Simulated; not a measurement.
**What DFT gives for Mn3ZnN**

```xyz
5
Lattice="3.8269 0.0781 -0.1387 0.0781 4.0240 -0.0700 -0.1387 -0.0700 3.8020" Properties=species:S:1:pos:R:3 pbc="T T T"
Mn    3.7353    2.0302    1.7499
Mn    1.9471    3.9043    1.6263
Mn    1.9023    1.9298    3.6659
Zn    0.0081    0.0944    0.1004
N     1.9707    2.0224    1.7885
```

Method: PBE, spin-orbit coupling; PAW, plane waves to 420 eV, 5×5×5 (shifted by 0.5, 0.5, 0 steps) mesh, gaussian occupations (width 0.0537 eV), atoms fixed.

Magnetic state (reached from a saved solution, and it need not be the lowest): Mn1 along (0.47, -0.29, 0.83), Mn2 along (0.20, -0.39, -0.90), Mn3 along (-0.69, 0.71, 0.08).

Stress: The pressure is 2.5 GPa (compression positive), so with the atoms held at these fractions the cell would first expand; the forces are large, so a full relaxation may end otherwise. The principal stresses -8.3, 2.1, 13.5 GPa differ, so its shape would change too.
At the Fermi level: It is a metal, with about 3.1 states/eV a cell as the mean within 0.25 eV of the Fermi level, mostly Mn d (86 %).
Moments: Mn1 2.49, Mn2 2.74, Mn3 2.48 μB of spin moment in Bader basins; net size 0.20 μB a cell.
Charges: Bader charges in e: Mn +0.58, Zn -0.21, N -1.54. In the mean Mn gives up most and N takes most.

Origin: a strained cell with displaced atoms, so it need not be a known compound. Caveats: semilocal functionals often miss the gap of such magnets; the k mesh is coarse if the cell is a metal; atoms or cell far from equilibrium; the SCF threshold is loose for a stress.

Timing: the run behind this (5 atoms in its input) took 5.8 min of wall time on 2 threads (processor not recorded). The program was a development build.
